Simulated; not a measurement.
All numbers below come from DFT PBE, scalar-relativistic, plane waves, PAW. All cells share a 420 eV cutoff and Γ-centred k meshes spaced about 0.3 Å⁻¹ or finer (0.25 for metals, 2π included). No spin polarisation in the final relaxations.

These are static total energies at zero pressure. All come from trial cells, and lower structures may exist.

Task: Order these relaxed structures of Ca₂Sn₂N by energy, lowest first, with the energy over the lowest of them.
A. Space group I4/mmm (No. 139), tetragonal, a = 5.036 Å, c = 8.806 Å. Ca has 2 N at 2.52 Å, 8 Sn at 3.33–3.36 Å and 4 Ca at 3.56 Å; around Sn lie 1 N at 2.22 Å, 8 Ca at 3.33–3.36 Å and 4 Sn at 3.56 Å; N is surrounded by 2 Sn at 2.22 Å and 4 Ca at 2.52 Å.
B. Space group Pmm2 (No. 25), orthorhombic, a = 3.387 Å, b = 6.703 Å, c = 5.161 Å. Ca has 2 N at 2.36 Å, 4 Ca at 3.20–3.50 Å and 8 Sn at 3.43–3.58 Å; around Sn on its first site lie 1 N at 2.14 Å, 1 N at 3.02 Å, 4 Sn at 3.35–3.39 Å and 8 Ca at 3.43–3.53 Å; Sn on its second site is surrounded by 4 Sn at 3.35–3.39 Å and 8 Ca at 3.52–3.58 Å; around N lie 1 Sn at 2.14 Å and 4 Ca at 2.36 Å.

Result: B (0 meV/atom), A (58 meV/atom). Forms: B Pmm2; A I4/mmm. Counting Ca or Sn atoms around N (for each partner element, those within 1.25 times its shortest distance or 1.15 times the sum of covalent radii, where it is the nearest in units of that sum or under 1.3): B has N 5; A has N 6.

Cells relaxed within their symmetry can be saddle points. Some structure types and database cells were kept out of the candidates from the start, so a known form may be missing.

Timing: 4 of the runs behind this (inputs of 5 atoms; 1 unconverged or failed) lasted 84 s to 2.9 min of wall time each, on one thread of Intel Xeon Platinum 8259CL (Skylake/Cascade Lake). Launch command: `dft run input.yaml --threads 1 --pin off --max-ram 2560MiB --backend cpu --events-out ev --progress --plain --runs-dir out`. The hosts were shared, so the times are rough. The program was a development build.
